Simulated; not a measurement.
**TeW polymorphs, one row open**

Computed with an electronic-structure code, DFT PBE, scalar-relativistic, plane waves, PAW. Settings: cutoff 420 eV, Γ-centred meshes spaced at most about 0.3 Å⁻¹, and about 0.25 Å⁻¹ or finer for metals (2π included), Gaussian smearing. No spin polarisation.

All energies are static (0 K, no zero-point motion). Rows are sorted by volume; energies count from the lowest form computed. Coordination counts Te atoms around W (those within 1.25 times the shortest such distance or 1.15 times the sum of covalent radii, 1.27 where that leaves under three). The table shows 6 of 10 forms computed.

```
row                            form    source  atoms  coordination  V (Å³/atom)  gap on mesh (eV)  ΔE (meV/atom)
  1    caesium chloride type, Pm-3m  invented      2           W 8         18.6                 0            830
  2                          P6_3mc  invented      4           W 4         21.5                 0              ?
  3  nickel arsenide type, P6_3/mmc  invented      4           W 6         21.9                 0            703
  4                            R-3m  invented      4           W 3         24.7                 0            426
  5                          P4/nmm  invented      4           W 4         28.6                 0            312
  6                          P6_3/m  invented     12           W 4         30.1                 0              0
```

The cell of row 2:

Space group P6_3mc (No. 186). a = 3.278 Å, b = 3.278 Å, c = 9.223 Å, α = 90.00°, β = 90.00°, γ = 120.00°
```tsv
atom	site	symmetry	x	y	z
Te	2b	3m.	0.3333	0.6667	0.0426
W	2b	3m.	0.3333	0.6667	0.3395
```

Problem. Estimate the missing energy, and say where the row ranks.

Solution. 0.78 eV/atom, which puts it above row 3 and below row 1. Counting Te atoms around W, row 2 and the lowest form (row 6) both have W 4.

An observed structure of this formula, if there is one, may be missing.

Weakly bound directions are ill-defined at this level, which has no dispersion term (P6_3/m, P4/nmm, R-3m), and this can change margins and order among such cells. Spin–orbit coupling, which can matter for Te and W, is left out. Cells relaxed within their symmetry can be saddle points. Some candidate types were left out of the draw beforehand, so a known form may be missing.

The shared fourfold count says little about energy: row 2 is estimated at 0.78 eV/atom above row 6, despite the same number of Te neighbours around W. Its cell has the wurtzite connectivity, but is squeezed in the plane and stretched along c, so the three equivalent W–Te bonds are folded together well below tetrahedral angles. Wurtzite suits an octet compound, whereas WTe has extra electrons that must enter W d states. The distortion is probably a response to that filling, and the zero gaps fit partly filled d bands.

With the estimate included, energy falls as volume rises through every row shown, while coordination follows no such order. Open frameworks may leave W freer to form metal–metal bonds and Te to keep its lone pairs, but the missing dispersion attraction also favours open cells, and the table cannot separate the two. The ranking does not test stability against separation into tungsten and the well-known ditelluride.
